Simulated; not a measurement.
Input and command of a calculation (plane waves; scalar-relativistic PAW potentials unless the input names others):

```yaml
crystal:
  lattice:
    - [-2.6619453899, 2.6619453899, 5.8649294562]
    - [2.6619453899, -2.6619453899, 5.8649294562]
    - [2.6619453899, 2.6619453899, -5.8649294562]
  atoms:
    - { symbol: Sr, position: [0.25, 0.75, 0.5] }
    - { symbol: Sr, position: [0.5, 0.5, 0.0] }
    - { symbol: Mg, position: [0.75, 0.25, 0.5] }
    - { symbol: Mg, position: [0.0, 0.0, 0.0] }
    - { symbol: H, position: [0.57525034, 0.4821971688, 0.3898426806] }
    - { symbol: H, position: [0.2321971688, 0.3423544882, 0.4069468289] }
    - { symbol: H, position: [0.0923544882, 0.1854076594, 0.6101573194] }
    - { symbol: H, position: [0.9354076594, 0.82525034, 0.5930531711] }
    - { symbol: H, position: [0.17474966, 0.7678028312, 0.1101573194] }
    - { symbol: H, position: [0.5178028312, 0.9076455118, 0.0930531711] }
    - { symbol: H, position: [0.6576455118, 0.0645923406, 0.8898426806] }
    - { symbol: H, position: [0.8145923406, 0.42474966, 0.9069468289] }
basis:
  ecutwfc: 420
kpoints:
  mp_grid: { grid: [6, 6, 6] }
hamiltonian:
  xc: pbe
scf:
  occupations: { method: fermi_dirac, width: 1.0 }
  max_iter: 50
output:
  forces: true
  eigenvalues: true
  stress: true
relax:
  adjacent_minimum: "off"
  f_tol: 0.01
  max_steps: 80
  cell: { stress_tol: 0.05 }
```

```bash
dft run input.yaml --threads 1 --pin off --max-ram 2560MiB --backend cpu --events-out ev --progress --plain --runs-dir out
```

Abridged log:
```
Basis set: ecut = 420 eV, 3235 PW (Γ), exchange–correlation on 96×96×96 points (8 copies of the dense FFT grid, shifted against one another)
Bands: 54, of which v1, the nominal top of the filled ones, is band 24 counted from 1 (23 counted from 0)
Symmetry: 8 space group operations
k-points: 36 of 216
SCF iter   1: F=—  HF=-11068.671859 eV  |F-HF|=—  |Δ(HF+E_count)|=         —  Δρ=7.27e-3  dr2=1.14e-1  ethr=1.77e-3  ⟨swp⟩=11.1  Hψ=11607  notcnv=0
SCF iter   2: F=—  HF=-11068.645840 eV  |F-HF|=—  |Δ(HF+E_count)|=   2.60e-2  Δρ=2.78e-3  dr2=1.62e-2  ethr=2.37e-4  ⟨swp⟩=1.3  Hψ=2299  notcnv=0
SCF iter   3: F=—  HF=-11068.645529 eV  |F-HF|=—  |Δ(HF+E_count)|=   3.11e-4  Δρ=5.78e-4  dr2=5.52e-4  ethr=3.38e-5  ⟨swp⟩=2.1  Hψ=2419  notcnv=0
SCF iter   4: F=—  HF=-11068.646136 eV  |F-HF|=—  |Δ(HF+E_count)|=   6.07e-4  Δρ=1.31e-4  dr2=2.35e-5  ethr=1.15e-6  ⟨swp⟩=2.0  Hψ=2863  notcnv=0
SCF iter   5: F=—  HF=-11068.646087 eV  |F-HF|=—  |Δ(HF+E_count)|=   4.93e-5  Δρ=2.24e-5  dr2=5.89e-7  ethr=4.90e-8  ⟨swp⟩=2.6  Hψ=3627  notcnv=0
SCF iter   6: F=-11068.646087 eV  HF=-11068.646087 eV  |F-HF|=6.34e-8  |Δ(HF+E_count)|=   2.09e-7  Δρ=7.26e-6  dr2=5.88e-8  ethr=2.08e-10  ⟨swp⟩=9.8  Hψ=9475  notcnv=0
SCF 1 converged in 6 iterations: F = -11068.646087 eV  dr2 = 5.88e-8
relax step   1: F+E_penalty+E_count = -11068.64608731 eV  Δ(F+E_penalty+E_count) = +0.000e0 eV  max|allowed force component| = 5.273e-2 eV/Å  Δτ_max = 0.0000 Å  P = +1.263 GPa  Ω = 166.234 Å³  (6 SCF iters, dr2 threshold 1.00e-7 eV, accepted)
Crystal: 12 atoms, lattice volume = 177.305 Å³
Basis set: ecut = 420 eV, 3459 PW (Γ), exchange–correlation on 96×96×96 points (8 copies of the dense FFT grid, shifted against one another)
Initial density: handed on by an earlier stage of this run
Initial wavefunctions: those handed on with the density
SCF iter   1: F=—  HF=-11068.683944 eV  |F-HF|=—  |Δ(HF+E_count)|=         —  Δρ=7.05e-3  dr2=1.23e-1  ethr=2.57e-4  ⟨swp⟩=1.1  Hψ=8353  notcnv=0
SCF iter   2: F=—  HF=-11068.653890 eV  |F-HF|=—  |Δ(HF+E_count)|=   3.01e-2  Δρ=3.29e-3  dr2=2.37e-2  ethr=2.56e-4  ⟨swp⟩=1.0  Hψ=1944  notcnv=0
   ...
SCF iter   4: F=—  HF=-11068.679793 eV  |F-HF|=—  |Δ(HF+E_count)|=   8.48e-5  Δρ=4.01e-6  dr2=3.60e-8  ethr=5.97e-10  ⟨swp⟩=2.1  Hψ=3383  notcnv=0
SCF iter   5: F=—  HF=-11068.679793 eV  |F-HF|=—  |Δ(HF+E_count)|=   1.08e-8  Δρ=1.18e-6  dr2=1.30e-9  ethr=7.49e-11  ⟨swp⟩=2.0  Hψ=2232  notcnv=0
SCF iter   6: F=-11068.679793 eV  HF=-11068.679793 eV  |F-HF|=1.82e-12  |Δ(HF+E_count)|=  7.06e-10  Δρ=1.90e-7  dr2=5.79e-11  ethr=1.00e-12  ⟨swp⟩=6.6  Hψ=6785  notcnv=0
SCF 5 converged in 6 iterations: F = -11068.679793 eV  dr2 = 5.79e-11
relax step   5: F+E_penalty+E_count = -11068.67979266 eV  Δ(F+E_penalty+E_count) = -1.847e-4 eV  max|allowed force component| = 1.468e-3 eV/Å  Δτ_max = 0.0065 Å  P = +0.011 GPa  Ω = 171.155 Å³  energy of the carried Pulay correction = -2.666e-3 eV  (6 SCF iters, accepted)
Initial wavefunctions: pseudopotential atomic-orbital guess (no wavefunctions were taken with the density)
SCF iter   1: F=—  HF=-11068.681888 eV  |F-HF|=—  |Δ(HF+E_count)|=         —  Δρ=1.66e-4  dr2=1.91e-6  ethr=2.05e-7  ⟨swp⟩=4.7  Hψ=17740  notcnv=0
SCF iter   2: F=—  HF=-11068.682470 eV  |F-HF|=—  |Δ(HF+E_count)|=   5.81e-4  Δρ=8.34e-5  dr2=4.19e-7  ethr=3.99e-9  ⟨swp⟩=2.0  Hψ=2812  notcnv=0
SCF iter   3: F=—  HF=-11068.682692 eV  |F-HF|=—  |Δ(HF+E_count)|=   2.22e-4  Δρ=7.13e-6  dr2=5.09e-9  ethr=8.73e-10  ⟨swp⟩=2.2  Hψ=2752  notcnv=0
SCF iter   4: F=—  HF=-11068.682693 eV  |F-HF|=—  |Δ(HF+E_count)|=   1.34e-6  Δρ=4.70e-7  dr2=1.28e-10  ethr=1.06e-11  ⟨swp⟩=2.5  Hψ=3799  notcnv=0
SCF iter   5: F=-11068.682693 eV  HF=-11068.682693 eV  |F-HF|=7.24e-10  |Δ(HF+E_count)|=  5.91e-10  Δρ=1.68e-7  dr2=1.59e-11  ethr=1.00e-12  ⟨swp⟩=8.9  Hψ=6709  notcnv=0
SCF 6 converged in 5 iterations: F = -11068.682693 eV  dr2 = 1.59e-11
SCF converged after 5 iterations
Free energy (F): -11068.682693 eV
Harris-Foulkes:  -11068.682693 eV  (|F-HF|=7.24e-10)
Internal energy: -11063.238335 eV  (E = F + TS)
E sigma→0 (E₀):  -11065.960514 eV
Entropy (-TS):   -5.444358 eV (-453.696 meV/atom)
Fermi energy:    4.084717 eV
--- Forces (eV/Å), atoms counted from 1 ---
  atom   1  Sr     0.00000000     0.00000000     0.00000000
  atom   2  Sr     0.00000000     0.00000000     0.00000000
  atom   3  Mg     0.00000000     0.00000000     0.00000000
  atom   4  Mg     0.00000000     0.00000000     0.00000000
  atom   5  H      0.00110517    -0.00090196     0.00147493
  atom   6  H      0.00090196     0.00110517     0.00147493
  atom   7  H     -0.00110517     0.00090196     0.00147493
  atom   8  H     -0.00090196    -0.00110517     0.00147493
  atom   9  H     -0.00110517     0.00090196    -0.00147493
  atom  10  H     -0.00090196    -0.00110517    -0.00147493
  atom  11  H      0.00110517    -0.00090196    -0.00147493
  atom  12  H      0.00090196     0.00110517    -0.00147493
--- Stress (GPa, compression-positive) ---
        0.029487       0.000000       0.000000
        0.000000       0.029487       0.000000
        0.000000       0.000000       0.008653
  P = ⅓ Tr σ = 0.0225 GPa (0.225 kbar)
--- Relaxed structure (5 steps of the walk, 5 accepted, 1 SCFs on fresh bases) ---
  F+E_penalty+E_count = -11068.68269321 eV   max|allowed force component| = 1.475e-3 eV/Å   (the final SCF, on the basis selected at the relaxed cell)
  cell:  # Å, volume = 171.1550 Å³
    - [-2.70327830, 2.70327830, 5.85528553]
    - [2.70327830, -2.70327830, 5.85528553]
    - [2.70327830, 2.70327830, -5.85528553]
  atoms:
    - { symbol: Sr, position: [0.24999999, 0.75000000, 0.50000000] }
    - { symbol: Sr, position: [0.5, 0.5, 0.0] }
    - { symbol: Mg, position: [0.75000000, 0.24999999, 0.50000000] }
    - { symbol: Mg, position: [0.0, 0.0, 0.0] }
    - { symbol: H, position: [0.58604980, 0.49683207, 0.41106180] }
    - { symbol: H, position: [0.24683207, 0.33577026, 0.41078227] }
    - { symbol: H, position: [0.08577026, 0.17498799, 0.58893819] }
    - { symbol: H, position: [0.92498799, 0.83604980, 0.58921772] }
    - { symbol: H, position: [0.16395019, 0.75316792, 0.08893819] }
    - { symbol: H, position: [0.50316792, 0.91422973, 0.08921772] }
    - { symbol: H, position: [0.66422973, 0.07501200, 0.91106180] }
    - { symbol: H, position: [0.82501200, 0.41395019, 0.91078227] }
```

Find the fault.

The fault is a smearing of electronvolts (scf.occupations: {"method": "gaussian", "width": 0.02} → {"method": "fermi_dirac", "width": 1.0}, the first being the value of the sound run). Setting it back cures it. The run converged all the same, with an energy at zero smearing 106 meV/atom above the reference's, a relaxed volume of 14.26 Å³/atom, pressure 0.02 GPa, largest force 0.002 eV/Å, gap on the mesh 3.55 eV, so convergence alone doesn't show that an input is right. A reference run from the same start on usual settings converged, and the end of its own relaxation has a relaxed volume of 13.88 Å³/atom, pressure 0.01 GPa, largest force 0.003 eV/Å, gap on the mesh 3.36 eV.

It took 94 s on 1 thread of Arm Neoverse V2, on a shared host, peak memory 0.57 GiB.